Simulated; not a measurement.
Theory: DFT PBE, scalar-relativistic, plane waves, PAW. Several structures of ScGa₃Te were relaxed, and the powder pattern of one of them was computed from 10° to 70° in 2θ (λ = 1.5406 Å; lines under 1 % are left out).

Cu Kα1 powder pattern (kinematic, no thermal factors).
2θ (°) (relative intensity): 23.54 (26), 28.93 (100), 33.53 (86), 41.38 (11), 48.15 (61), 54.27 (5), 57.16 (44), 59.95 (21), 65.32 (5)

**Question.** Which structure gives it?
A.

```cif
data_structure
_symmetry_space_group_name_H-M 'Pm-3m'
_symmetry_Int_Tables_number 221
_cell_length_a 5.3406
_cell_length_b 5.3406
_cell_length_c 5.3406
_cell_angle_alpha 90.000
_cell_angle_beta 90.000
_cell_angle_gamma 90.000
_cell_volume 152.33
loop_
_atom_site_label
_atom_site_type_symbol
_atom_site_symmetry_multiplicity
_atom_site_Wyckoff_symbol
_atom_site_fract_x
_atom_site_fract_y
_atom_site_fract_z
_atom_site_occupancy
Sc1 Sc 1 b 0.50000 0.50000 0.50000 1
Ga1 Ga 3 c 0.00000 0.50000 0.50000 1
Te1 Te 1 a 0.00000 0.00000 0.00000 1
```

B.

```cif
data_structure
_symmetry_space_group_name_H-M 'P6/mmm'
_symmetry_Int_Tables_number 191
_cell_length_a 5.6546
_cell_length_b 5.6546
_cell_length_c 5.4977
_cell_angle_alpha 90.000
_cell_angle_beta 90.000
_cell_angle_gamma 120.000
_cell_volume 152.23
loop_
_atom_site_label
_atom_site_type_symbol
_atom_site_symmetry_multiplicity
_atom_site_Wyckoff_symbol
_atom_site_fract_x
_atom_site_fract_y
_atom_site_fract_z
_atom_site_occupancy
Sc1 Sc 1 b 0.00000 0.00000 0.50000 1
Ga1 Ga 3 g 0.50000 0.00000 0.50000 1
Te1 Te 1 a 0.00000 0.00000 0.00000 1
```

C.

```cif
data_structure
_symmetry_space_group_name_H-M 'P-6m2'
_symmetry_Int_Tables_number 187
_cell_length_a 4.7013
_cell_length_b 4.7013
_cell_length_c 6.3599
_cell_angle_alpha 90.000
_cell_angle_beta 90.000
_cell_angle_gamma 120.000
_cell_volume 121.74
loop_
_atom_site_label
_atom_site_type_symbol
_atom_site_symmetry_multiplicity
_atom_site_Wyckoff_symbol
_atom_site_fract_x
_atom_site_fract_y
_atom_site_fract_z
_atom_site_occupancy
Sc1 Sc 1 b 0.00000 0.00000 0.50000 1
Ga1 Ga 2 i 0.66667 0.33333 0.73977 1
Ga2 Ga 1 d 0.33333 0.66667 0.50000 1
Te1 Te 1 c 0.33333 0.66667 0.00000 1
```

**Answer.** A. Its strongest line, at 2θ = 28.93°, has d = λ/(2 sin θ) = 3.083 Å and is the (1 1 1) reflection of the conventional Pm-3m cell with a = 5.341 Å. The others have their strongest lines at 36.7° (B); 35.8° (C).

The cells needn't be stable.
